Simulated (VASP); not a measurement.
# SiGe in VASP: a series of runs, part 2 of 2

VASP 6.6.1. Earlier steps stand in the parts before.

### 4 Single point, PBE+D3(BJ) (the lower layer alone in the bilayer's cell)

Input file INCAR:

```
PREC     = Accurate       # precision mode
ENCUT    = 520            # plane-wave cutoff, eV
EDIFF    = 1E-6           # SCF threshold, eV
ISMEAR   = 0              # smearing method
SIGMA    = 0.1            # smearing width, eV
LREAL    = False          # projectors in reciprocal space
LASPH    = True           # aspherical terms in the spheres
NELM     = 100            # most SCF steps
ALGO     = Normal         # electronic algorithm
ISIF     = 2              # what is computed and relaxed
LWAVE    = False          # write WAVECAR
LCHARG   = True           # write CHGCAR
LDIPOL   = True         
IDIPOL   = 3            
DIPOL    = 0.5 0.5 0.257
GGA      = PE             # functional
IVDW     = 12             # dispersion correction
LELF     = True           # ELF
LVHAR    = True         
LVACPOTAV= True         
NBANDS   = 16             # bands
```

Input file KPOINTS:

```
Automatic mesh
0
Gamma
  9 9 1
```

Input file POSCAR:

```
SiGe
1.0
    3.9205605130      0.0000000000      0.0000000000
   -1.9602802565      3.3953050013      0.0000000000
    0.0000000000      0.0000000000     18.6764418172
Si Ge
1 1
Direct
    0.3333333333      0.6666666667      0.2724405943
    0.6666666667      0.3333333333      0.2409452531
```

Potentials or basis: VASP PAW PBE potentials, release 64 (Si, Ge_d).

Started as:

```
cat potpaw_PBE.64/Si/POTCAR potpaw_PBE.64/Ge_d/POTCAR > POTCAR
mpirun -np 1 vasp_std > vasp.out
```

OUTCAR:

```text
PREC = Accurate
   ENCUT = 520
   EDIFF = 1E-6
   ISMEAR = 0
   LREAL = False
   LASPH = True
   NELM = 100
   ISIF = 2
   GGA = PE
   IVDW = 12
 IVDW          = 12

 ion  position               nearest neighbor table
   1  0.333  0.667  0.272-   2 2.34   2 2.34   2 2.34
   2  0.667  0.333  0.241-   1 2.34   1 2.34   1 2.34

  LATTYP: Found a hexagonal cell.
 ALAT       =     3.9205605130
 C/A-ratio  =     4.7637172683

  Lattice vectors:

 A1 = (   3.9205605130,   0.0000000000,   0.0000000000)
 A2 = (  -1.9602802565,   3.3953050013,   0.0000000000)
 A3 = (   0.0000000000,   0.0000000000,  18.6764418172)

Analysis of symmetry for initial positions (statically):
=====================================================================
 Subroutine PRICEL returns:
 Original cell was already a primitive cell.

 Routine SETGRP: Setting up the symmetry group for a
 hexagonal supercell.

 Subroutine GETGRP returns: Found  6 space group operations
 (whereof  6 operations were pure point group operations)
 out of a pool of 24 trial point group operations.

The static configuration has the point symmetry C_3v.

Analysis of symmetry for dynamics (positions and initial velocities):
=====================================================================
 Subroutine PRICEL returns:
 Original cell was already a primitive cell.

 Routine SETGRP: Setting up the symmetry group for a
 hexagonal supercell.

 Subroutine GETGRP returns: Found  6 space group operations
 (whereof  6 operations were pure point group operations)
 out of a pool of 24 trial point group operations.

The dynamic configuration has the point symmetry C_3v.

 Subroutine INISYM returns: Found  6 space group operations
 (whereof  6 operations are pure point group operations),
 and found     1 'primitive' translations

----------------------------------------------------------------------------------------

                                     Primitive cell

  volume of cell :     248.6114

  direct lattice vectors                    reciprocal lattice vectors
     3.920560513  0.000000000  0.000000000     0.255065569  0.147262175  0.000000000
    -1.960280256  3.395305001  0.000000000     0.000000000  0.294524350  0.000000000
     0.000000000  0.000000000 18.676441817     0.000000000  0.000000000  0.053543390

  length of vectors
     3.920560513  3.920560513 18.676441817     0.294524350  0.294524350  0.053543390

  position of ions in fractional coordinates (direct lattice)
     0.333333333  0.666666667  0.272440594
     0.666666667  0.333333333  0.240945253

  ion indices of the primitive-cell ions
   primitive index   ion index
                 1           1
                 2           2

----------------------------------------------------------------------------------------

 KPOINTS: Automatic mesh

Automatic generation of k-mesh.
 Grid dimensions read from file:
 generate k-points for:    9    9    1

 Generating k-lattice:

  Cartesian coordinates                     Fractional coordinates (reciprocal lattice)
     0.028340619  0.016362464  0.000000000     0.111111111  0.000000000  0.000000000
     0.000000000  0.032724928  0.000000000     0.000000000  0.111111111  0.000000000
     0.000000000  0.000000000  0.053543390     0.000000000  0.000000000  1.000000000

  Length of vectors
[... 22 lines left out ...]
  0.333333  0.222222  0.000000     12.000000
  0.333333  0.333333  0.000000      2.000000
   k-points           NKPTS =     12   k-points in BZ     NKDIM =     12   number of bands    NBANDS=     16
   number of dos      NEDOS =    301   number of ions     NIONS =      2
   total plane-waves  NPLWV = 126000
   dimension x,y,z NGX =    30 NGY =   30 NGZ =  140
   dimension x,y,z NGXF=    60 NGYF=   60 NGZF=  280
   ions per type =               1   1
   NGX,Y,Z   is equivalent  to a cutoff of  12.72, 12.72, 12.46 a.u.
   NGXF,Y,Z  is equivalent  to a cutoff of  25.44, 25.44, 24.92 a.u.
 SYSTEM =  unknown system
   PREC   = accura    normal or accurate (medium, high low for compatibility)
   ISTART =      0    job   : 0-new  1-cont  2-samecut
   ICHARG =      2    charge: 1-file 2-atom 10-const
   ISPIN  =      1    spin polarized calculation?
   LNONCOLLINEAR =      F non collinear calculations
   LSORBIT =      F    spin-orbit coupling
   LASPH  =      T    aspherical Exc in radial PAW
   ENCUT  =  520.0 eV  38.22 Ry    6.18 a.u.   7.29  7.29 34.73*2*pi/ulx,y,z
   NELM   =    100;   NELMIN=  2; NELMDL= -5     # of ELM steps
   EDIFF  = 0.1E-05   stopping-criterion for ELM
   LREAL  =      F    real-space projection
   EDIFFG = 0.1E-04   stopping-criterion for IOM
   NSW    =      0    number of steps for IOM
   IBRION =     -1    ionic relax: 0-MD 1-quasi-New 2-CG
   NFREE  =      0    steps in history (QN), initial steepest desc. (CG)
   ISIF   =      2    stress and relaxation
   ISYM   =      2    0-nonsym 1-usesym 2-fastsym
   POTIM  = 0.5000    time-step for ionic-motion
   TEBEG  =    0.0;   TEEND  =   0.0 temperature during run
   PSTRESS=    0.0 pullay stress
   NELECT =      18.0000    total number of electrons
   NUPDOWN=      -1.0000    fix difference up-down
   EMIN   =  10.00;   EMAX   =-10.00  energy-range for DOS
   EFERMI =   0.00;   METHOD = LEGACY
   ISMEAR =     0;   SIGMA  =   0.10  broadening in eV -4-tet -1-fermi 0-gaus
   EFERMI_NEDOS =   21; number of points for ismear=-14 and -15
   IALGO  =     38    algorithm
   IMIX   =      4    mixing-type and parameters
     AMIX     =   0.40;   BMIX     =  1.00
     AMIX_MAG =   1.60;   BMIX_MAG =  1.00
  volume/ion in A,a.u.               =     124.31       838.86
  Fermi-wavevector in a.u.,A,eV,Ry     =   0.682326  1.289409  6.334449  0.465569
  Thomas-Fermi vector in A             =   1.761367
   LORBIT       =      0    0 simple, 1 ext, 2 COOP (PROOUT), +10 PAW based schemes
   GGA     = PE    functional components
   LHFCALC =     F    Hartree Fock is set to
   AEXX    =    0.0000 exact exchange contribution
   IVDW    =    12    specifies the selected vdW correction
   LEPSILON=     F    determine dielectric tensor
   LRPA    =     F    only Hartree local field effects (RPA)
 non-spin polarized calculation
 Gauss-broadening in eV      SIGMA  =   0.10
  energy-cutoff  :      520.00
  volume of cell :      248.61
 maximum number of plane-waves:      6747
 NGX is ok and might be reduce to    30
   NGX = 15   NGY = 15   NGZ = 69

 dipolmoment           0.000000      0.000000     -0.000008 electrons x Angstroem

 number of electron      18.0000009 magnetization

 dipolmoment           0.000000      0.000000      0.007442 electrons x Angstroem

 Free energy of the ion-electron system (eV)
  ---------------------------------------------------
  ext. energy  EPLUGINS =         0.00000000
  ---------------------------------------------------
  free energy    TOTEN  =        -8.76359639 eV

  energy without entropy =       -8.76081204  energy(sigma->0) =       -8.76220422

 E-fermi :  -2.8371     XC(G=0):  -2.3921

 val. band max:       -2.8396597263   @ k =   0.3333   0.3333   0.0000
 cond. band min:      -2.8346067687   @ k =   0.3333   0.3333   0.0000
 fundamental gap:      0.0050529575
 Fermi energy:        -2.8371332474

 k-point     1 :       0.0000    0.0000    0.0000
  band No.  band energies     occupation
      1     -27.2377      2.00000
      2     -27.2058      2.00000
      3     -27.2058      2.00000
      4     -27.1613      2.00000
      5     -27.1613      2.00000
      6     -14.1339      2.00000
[... 205 lines left out ...]
      3     -27.2071      2.00000
      4     -27.1587      2.00000
      5     -27.1549      2.00000
      6     -11.3412      2.00000
[... 8 lines left out ...]
     15       4.1226      0.00000
     16       4.3202      0.00000

------------------------ aborting loop because EDIFF is reached ----------------------------------------

 Edisp (eV)   -0.34510

 E8    (eV) :    -0.1590

  FORCE on cell =-STRESS in cart. coord.  units (eV):
  Direction    XX          YY          ZZ          XY          YZ          ZX
  --------------------------------------------------------------------------------------
  -------------------------------------------------------------------------------------
  Total      -0.02807    -0.02807    -0.01291    -0.00000    -0.00000     0.00000
  in kB      -0.18091    -0.18091    -0.08317    -0.00000    -0.00000     0.00000
  external pressure =       -0.15 kB  Pullay stress =        0.00 kB

 VOLUME and BASIS-vectors are now :
 -----------------------------------------------------------------------------
  energy-cutoff  :      520.00
  volume of cell :      248.61
      direct lattice vectors                 reciprocal lattice vectors
     3.920560513  0.000000000  0.000000000     0.255065569  0.147262175  0.000000000
    -1.960280256  3.395305001  0.000000000     0.000000000  0.294524350  0.000000000
     0.000000000  0.000000000 18.676441817     0.000000000  0.000000000  0.053543390

 POSITION                                       TOTAL-FORCE (eV/Angst)
 -----------------------------------------------------------------------------------
     -0.00000      2.26354      5.08822         0.000000      0.000000     -0.007378
      1.96028      1.13177      4.50000        -0.000000      0.000000      0.007378
 -----------------------------------------------------------------------------------
    total drift:                               -0.000001      0.000000      0.000602

  FREE ENERGIE OF THE ION-ELECTRON SYSTEM (eV)
  ---------------------------------------------------
  free  energy   TOTEN  =        -9.1086929438 eV

  energy  without entropy=       -9.1059086002  energy(sigma->0) =       -9.10730077

 vacuum level on the upper side and lower side of the slab         1.745         1.643
```

Run time: 44 s. Hardware: 1 thread of AMD EPYC 9R45 (Zen 5), shared host; peak memory 0.32 GiB.

Results:

```
Free energy                            : -9.1087 eV
Largest force                          : 0.007 eV/Å
Band gap on the k mesh                 : 0.01 eV, direct
Dispersion energy per atom             : -0.173 eV
Ionisation potential of the upper face : 4.58 eV
```

Forces in eV/Å, atoms in the order of the input:
```
Si   0.000  0.000 -0.007
Ge   0.000  0.000  0.007
```

### 5 The runs side by side

| cell | k mesh | gap on the mesh (eV) | largest force (eV/Å) |
| --- | --- | --- | --- |
| P3m1, 186.36 Å³/atom | 12 × 12 × 1 | 0.01 | 0.01 |
| P3m1, 186.33 Å³/atom | 12 × 12 × 1 | 0.00 | 0.27 |
| the lower layer alone in the bilayer's cell | 9 × 9 × 1 | 0.01 | 0.01 |

Alike in all rows: task single point; level PBE+D3(BJ); potentials or basis VASP PAW PBE potentials, release 64 (Si, Ge_d); no spin polarisation; cutoff (eV) 520; smearing gaussian 0.1 eV.

Total energies depend on the potentials used, so only differences within one code and one set of settings carry meaning.
